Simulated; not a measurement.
# ThCo5 (CaCu5 type): zero-pressure volume and bulk modulus with BLYP + D3(BJ)

One table from this session's results is given with a row withheld; the runs are named, their logs left out.

Computed with an electronic-structure code (DFT BLYP + D3(BJ), scalar-relativistic, plane waves, PAW, unless a step's input says otherwise).

8 further runs of the same task are left out: 1 that didn't finish, 7 set aside as unsound or not needed.

## Starting point

It takes space group P6/mmm (No. 191, hexagonal). The conventional cell has a = 4.979 Å, b = 4.979 Å, c = 4.035 Å, α = 90.00°, β = 90.00°, γ = 120.00°. Th (site symmetry 6/mmm) has 18 Co at 2.87 to 3.20 Å as nearest neighbours. Co (site symmetry -6m2) is surrounded by 6 Co at 2.48 Å. Co (site symmetry mmm) has 8 Co at 2.48 to 2.49 Å as nearest neighbours.

Structure file:

```cif
data_structure
_symmetry_space_group_name_H-M 'P 1'
_symmetry_Int_Tables_number 1
_cell_length_a 4.9785
_cell_length_b 4.9785
_cell_length_c 4.0345
_cell_angle_alpha 90.000
_cell_angle_beta 90.000
_cell_angle_gamma 120.000
_cell_volume 86.60
loop_
_atom_site_label
_atom_site_type_symbol
_atom_site_fract_x
_atom_site_fract_y
_atom_site_fract_z
_atom_site_occupancy
Th1 Th 0.00000 0.00000 0.00000 1
Co1 Co 0.33333 0.66667 0.00000 1
Co2 Co 0.66667 0.33333 0.00000 1
Co3 Co 0.50000 0.00000 0.50000 1
Co4 Co 0.50000 0.50000 0.50000 1
Co5 Co 0.00000 0.50000 0.50000 1
```

An earlier run on this cell at PBE gave -2.80 GPa at 14.433 Å³/atom (6×6×8 mesh), metallic, moments in the atoms' spheres Th -0.21; Co 1.33, 1.47 μB.

Set-up of the first run:

Input file input.yaml:

```yaml
crystal:
  lattice:
    - [4.9785013538, -1.0e-10, 0.0]
    - [-2.4892506768, 4.3115086452, 0.0]
    - [0.0, 0.0, 4.0345212491]
  atoms:
    - { symbol: Th, position: [0.0, 0.0, 0.0] }
    - { symbol: Co, position: [0.3333333333, 0.6666666667, 0.0], spin: 1.46 }
    - { symbol: Co, position: [0.6666666667, 0.3333333333, 0.0], spin: 1.46 }
    - { symbol: Co, position: [0.5, 0.0, 0.5], spin: 1.62 }
    - { symbol: Co, position: [0.5, 0.5, 0.5], spin: 1.62 }
    - { symbol: Co, position: [0.0, 0.5, 0.5], spin: 1.62 }
basis:
  ecutwfc: 420
  ecutrho_ratio: 4
kpoints:
  mp_grid: { grid: [6, 6, 8] }
hamiltonian:
  xc: blyp
  dispersion: d3bj
scf:
  occupations: { method: gaussian, width: 0.05 }
output:
  forces: true
  stress: true
  eigenvalues: true
  populations: true
magnetization:
  spin_polarized: true
relax:
  f_tol: 0.02
  max_steps: 40
  cell: { stress_tol: 0.2, fix: [volume] }
checkpoint:
  read: start.run
  write: ck
  compress: false
  write_wavefunctions: false
  write_every: 100000
```

start.run holds the state of a PBE run on this cell.

On the command line:

```sh
$ dft run input.yaml --threads 8 --pin off --max-ram 12288MiB --backend cpu --events-out ev --progress --plain --runs-dir out
```

Steps of the session up to this table: At the given cell; Stepping to 13.729 Å³/atom; Stepping to 13.778 Å³/atom; Volume × 1.02 of the new zero; Volume × 1.04 of the new zero; Volume × 1.06 of the new zero; Volume × 1.08 of the new zero.

One of the session's tables, all rows but one given; the rest of the session is left out.

It belongs to the step «Energy and pressure against volume». 

| volume (Å³/atom) | energy (meV/atom) | pressure (GPa) |
| --- | --- | --- |
| 13.778 | 0.00 | -0.05 |
| 14.054 | 2.95 | -3.34 |
| 14.329 | 11.31 | -6.30 |
| 14.605 | ? | ? |
| 14.881 | 41.70 | -11.11 |

Q: Estimate the row for volume (Å³/atom) = 14.605 from the others.

Worked estimate for «energy (meV/atom)». A straight line through the neighbours (14.329, 11.31) and (14.881, 41.70) gives 11.31 + (41.70 − 11.31) × (14.605 − 14.329) / (14.881 − 14.329) = 26.51; a parabola fitted to 3 rows on both sides gives 24.23.

As computed: energy (meV/atom): 24.51; pressure (GPa): -8.88. In «energy (meV/atom)» the line misses by +2.00 and the parabola by -0.28.

Timing: 8 of the runs behind this (inputs of 6 atoms) needed 10 to 23 s of wall time each (median 18 s), on 8 threads of Arm Neoverse V1. For example: PBE fixed-volume relaxation, 21 s. The hosts were shared, so the times are rough. The program was a development build.
